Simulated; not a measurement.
Formation energy of LaZn3 in the AuCu3-type structure

Level of theory: DFT, PBEsol, scalar-relativistic, no spin polarisation; plane waves to 420 eV with PAW datasets, Γ-centred 8×8×8 mesh, 0.05 eV Gaussian smearing; PAW files: the program's generated set soft_2.

The cell came from substitution into a structure type; whether the compound takes it is for experiment to say.

Symmetry: Pm-3m, No. 221, cubic system. Conventional cell: a = 4.381 Å, b = 4.381 Å, c = 4.381 Å, α = 90.00°, β = 90.00°, γ = 90.00°. La (site symmetry m-3m) has 12 Zn at 3.10 Å as nearest neighbours. Around Zn (site symmetry 4/mmm) lie 4 La at 3.10 Å and 8 Zn at 3.10 Å. (Shells end 15 % past the nearest neighbour.)

The elements were computed in their standard states with the same datasets, cutoff and functional. Total energies depend on the potentials used, so only differences within one code and one set of settings carry meaning.

Energy of the relaxed cell (4 atoms, smearing extrapolated to zero): -16004.247 eV. Elements, in eV/atom: La -6161.275, Zn -3280.906.

Task: What is the formation energy?

Result: [-16004.247 − (1 × -6161.275 + 3 × -3280.906)] / 4 = -0.06 eV/atom, or -6 kJ per mole of atoms.

The value is for 0 K, without zero-point energy. A negative value shows stability against the elements alone, not against other compounds or structures.

The calculation's cell holds 47 valence electrons, an odd number. Without magnetic order each band takes two, so one stays part-filled and the crystal must be a metal. (Only strong correlation, outside this picture, could make a Mott insulator of it.)

For elements this heavy, spin–orbit coupling would shift levels and gaps; it isn't included here.

The PBEsol single point behind this (4 atoms in its input) took 14 s of wall time on 4 threads of Arm Neoverse N1, with a peak memory of 0.51 GiB. Launch command: `dft run input.yaml --threads 4 --pin off --max-ram 4096MiB --backend cpu --events-out ev --progress --plain --runs-dir out`. The host was shared with other jobs. The program was a development build.
